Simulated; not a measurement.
System: CeGa2Pd2 (parent space group No. 129, strained and rattled), 10 atoms in the cell.

The calculation used a development build, PBE, plane waves, PAW datasets (generated soft set 1).

Cutoff 420 eV; k-mesh 3×3×1 Γ-centred; Fermi–Dirac smearing of 0.15 eV; no spin polarisation; no spin–orbit coupling.

```xyz
10
Lattice="4.4252 0.0016 -0.0617 0.0016 4.3271 -0.0112 -0.1411 -0.0257 9.9775" Properties=species:S:1:pos:R:3:forces:R:3 pbc="T T T" pressure_GPa=2.96
Ce    3.6837    3.5157    3.0302    0.0522    0.1903    0.3768
Ce    1.4252    1.3547    8.1007   -0.0276   -0.0253   -0.3461
Ga    3.6975    1.4507    5.4795    0.3629   -1.0183   -0.0914
Ga    1.4691    3.4892    5.6080   -0.5888    0.2203   -0.1433
Ga    3.6035    3.5429    9.3040   -0.2762   -0.3146   -0.3664
Ga    1.4852    1.4041    1.8171    0.5769   -0.5215    0.6042
Pd    3.7768    1.3652    0.5724   -0.5705    0.2644   -0.0958
Pd    1.4776    3.5142    0.6909    0.3161    0.4439   -0.6710
Pd    3.6153    3.4726    6.7749    0.5193    0.9037    0.6647
Pd    1.5236    1.3345    4.2850   -0.3641   -0.1430    0.0682
```

Forces are in eV/Å.

| Property | Result |
| --- | --- |
| Largest force | 1.236 eV/Å on Pd9 |
| Smearing term TS | 120.9 meV/atom |
| Valence electrons | 148 |
| Irreducible k-points | 5 |
| CPU time | roughly 30 core-seconds on a shared host |

The stress includes the program's correction for the finite plane-wave basis.

The k-mesh is coarse, so these values belong to this mesh and can lie far from the converged ones. The open f shell is treated without spin here, so this is a model state and not the ground state.
